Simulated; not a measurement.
Stability checks on a candidate for HfF4

The structure comes from a generated guess, relaxed at this level; another structure or a mixture of phases may lie lower.

Theory: DFT PBE, scalar-relativistic, plane waves, PAW. The final run on the 5-atom cell used 420 eV, a Γ-centred 6×6×1 mesh, 0.02 eV smearing and no spin polarisation.

This is a two-dimensional sheet: the third axis spans vacuum and isn't periodic.

```xyz
5
Lattice="3.5774 0.0000 0.0000 0.0000 3.5774 0.0000 0.0000 0.0000 28.5022" Properties=species:S:1:pos:R:3 pbc="T T F"
Hf    1.7887    1.7887    8.5000
F     1.7887    0.0000    9.6668
F     0.0000    1.7887    7.3332
F     1.7887    0.0000    7.3332
F     0.0000    1.7887    9.6668
```

The zero of energy is the elements' standard structures at the same level (F₂ as a molecule); no fitted shifts are applied.

**Question.** These tests were run: energy against the elements; phonons at Γ. What do they show?

**Answer.**

| test | result |
| --- | --- |
| energy against the elements | −3.584 eV/atom |
| phonons at Γ | lowest optical mode 123 cm⁻¹ |

It fails none of these tests. Whether a mixture of other phases lies lower isn't tested here. Phonons away from Γ weren't computed.

Spin–orbit coupling, which can matter for Hf, is left out. The run for the phonons used a 6×6×1 k mesh.

Wall-clock times, where recorded: PBE single point (5 atoms), 14 s; PBE cell relaxation (2 runs, 5 atoms), 40 to 57 s each; PBE phonon run, 3.8 min. They ran on one thread of Intel Xeon Platinum 8259CL (Skylake/Cascade Lake). This isn't a like-for-like benchmark. The hosts were shared with other jobs. The program was a development build.
